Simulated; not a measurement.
## Calculated with an electronic-structure code: ZrZn3, settings compared

Launch command:

```bash
dft run input.yaml --threads 1 --pin off --max-ram 2560MiB --backend cpu --events-out ev --progress --plain --runs-dir out
```

Input:

```yaml
crystal:
  lattice:
    - [-0.05575745, 3.15728376, 3.13280172]
    - [3.13432015, 0.00950754, 3.06753673]
    - [3.16814839, 3.12584602, -0.02431971]
  atoms:
    - { symbol: Zr, position: [0.938457, 0.9617, 0.012186] }
    - { symbol: Zn, position: [0.484658, 0.531304, 0.441662] }
    - { symbol: Zn, position: [0.267138, 0.199205, 0.232902] }
    - { symbol: Zn, position: [0.752423, 0.724423, 0.729207] }
kpoints:
  mp_grid: { grid: [5, 5, 5], shift: [0.0, 0.5, 0.5] }
magnetization:
  spin_polarized: false
scf:
  occupations: { method: fermi_dirac }
hamiltonian:
  pseudopotentials: { kind: paw }
  xc: r2scan
basis:
  ecutwfc: 500
output:
  forces: true
  stress: true
  eigenvalues: true
```

Origin of the cell: a known structure type with other elements, at an estimated volume, so it need not be a known compound.

The smearing width isn't typed, so it takes its default of 0.1 eV.

Output of this run (shortened):

```
Pseudopotentials: kind: paw
Pseudopotential: Zr, paw, valence charge 12, recommended cutoff 500 eV (meta_gga), Zr.paw
Pseudopotential: Zn, paw, valence charge 12, recommended cutoff 500 eV (meta_gga), Zn.paw
Functional definition: r2SCAN
  exchange = r2scan_x(k0 = k0, k1 = k1, a1 = a1)
  correlation = r2scan_c
Crystal: 4 atoms, lattice volume = 62.058 Å³
Basis set: ecut = 500 eV, 1557 PW (Γ), exchange–correlation on 144×128×144 points (64 copies of the dense FFT grid, shifted against one another)
Bands: 29, of which v1, the nominal top of the filled ones, is band 24 counted from 1 (23 counted from 0)
Symmetry: 1 space group operations
Space group: P1 (ITA 1), of the structure as read, at distance tolerance 4.0e-5 Å
[… 7 lines left out …]
Initial density: superposition of atomic densities (neutral atoms: chi_scale 0, normalization atom), corrected by the library's trained network
Functional: x = r2scan, c = r2scan; τ floored in thin density (d = 2e-4 eV/Å³)
SCF iter   1: F=—  HF=-14172.142085 eV  Δρ=2.18e-2  dr2=2.16e-1  dr2_τ=1.16e-2
SCF iter   2: F=—  HF=-14172.152042 eV  Δρ=3.53e-3  dr2=1.01e-2  dr2_τ=1.65e-3
SCF iter   3: F=—  HF=-14172.144206 eV  Δρ=4.37e-3  dr2=1.26e-2  dr2_τ=1.81e-4
SCF iter   4: F=—  HF=-14172.141875 eV  Δρ=1.53e-3  dr2=1.92e-3  dr2_τ=2.17e-5
SCF iter   5: F=—  HF=-14172.141735 eV  Δρ=6.07e-4  dr2=2.16e-4  dr2_τ=5.75e-6
SCF iter   6: F=—  HF=-14172.141697 eV  Δρ=2.38e-4  dr2=3.09e-5  dr2_τ=1.12e-6
SCF iter   7: F=—  HF=-14172.141696 eV  Δρ=7.17e-5  dr2=3.72e-6  dr2_τ=5.72e-8
SCF iter   8: F=—  HF=-14172.141697 eV  Δρ=1.35e-5  dr2=1.44e-7  dr2_τ=1.64e-9
SCF iter   9: F=-14172.141697 eV  HF=-14172.141697 eV  Δρ=7.21e-6  dr2=2.40e-8  dr2_τ=6.34e-10
SCF 1 converged in 9 iterations: F = -14172.141697 eV  dr2 = 2.40e-8
SCF converged after 9 iterations
Free energy (F): -14172.141697 eV
Harris-Foulkes:  -14172.141697 eV  (|F-HF|=2.60e-8)
Internal energy: -14172.113654 eV  (E = F + TS)
E sigma→0 (E₀):  -14172.127676 eV
Entropy (-TS):   -0.028043 eV (-7.011 meV/atom)
Fermi energy:    13.900657 eV
--- Per-component energies (eV) ---
  E_band       = 106.753826
  E_kinetic    = 730.174182
  E_local      = -5125.861791  (includes V_loc(G=0)·N_el)
  E_nonlocal   = 1915.797354
  E_hartree    = 2113.545873
  E_xc         = -533.513283
  E_vxc        = -381.543488  (∫ρ·V_xc dr)
  E_paw        = -8503.267533  (= ΣΔE_a)
  E_vpaw       = -1281.519462  (= ΣTr[D̂ρ^β])
  E_aug_tail   = -0.000136  (compensation charges beyond the density's cutoff)
  E_vtau       = 22.616747  (kinetic-family band-sum trace: ∫τ·v_τ [+ j·A + Jᵃ·Aᵃ] dr)
  E_ewald      = -4768.275723
  E_core_change = -0.712598  (= ΣΔE_core)
  E_smearing   = -0.028043  (= −TS)
  Σ components = -14172.141697   (vs F -14172.141697, Δ=0.00e0)
--- Forces (eV/Å), atoms counted from 1 ---
  atom   1  Zr    -0.900846     1.227974     2.871998
  atom   2  Zn    -0.501203     0.827136    -1.386261
  atom   3  Zn     1.399268    -1.405570    -0.613142
  atom   4  Zn     0.002817    -0.649547    -0.872667
  max |Σ_I F_I| component: 7.14e-5 eV/Å
--- Stress (GPa, compression-positive) ---
        7.082488      -0.522962       0.548670
       -0.522961       6.802006       0.997729
        0.548670       0.997729      10.575410
  P = ⅓ Tr σ = 8.1533 GPa (81.533 kbar)
```

The same input was run again with these changes:

1. `scf.lower_state_search` default → light; `crystal.symmetry` default → { detect: false }
2. `hamiltonian.hubbard` default → { sites: [{ species: Zr, l: d, u_eff: 4.0 }], double_counting: amf }; `kpoints.mp_grid.shift` [0.0, 0.5, 0.5] → [0.5, 0.5, 0.5]
3. `scf.n_extra_bands` default → 8; `scf.occupations.method` fermi_dirac → gaussian; `scf.occupations.width` default → 0.1
4. `basis.xc_grid` default → 4

```csv
run,end,SCF iterations,P (GPa),max force component (eV/Å),gap on mesh (eV),moment (μB),ΔE(σ→0) (meV/atom)
base,converged,9,8.15,2.872,none,–,0
1,converged,9,8.15,2.872,none,–,0.00
2,converged,13,8.51,2.960,none,–,–
3,converged,9,8.11,2.873,none,–,-0.44
4,converged,9,8.15,2.872,none,–,0.00
```

Energies are compared only where functional, datasets, charge and starting cell are the same.

Caveats of the base run: no moments, though an odd count or open d shells may carry them; the k mesh is coarse if the cell is a metal.

The base run took 37 s of wall time on 1 CPU thread(s) of a shared host, from the program's own first density.
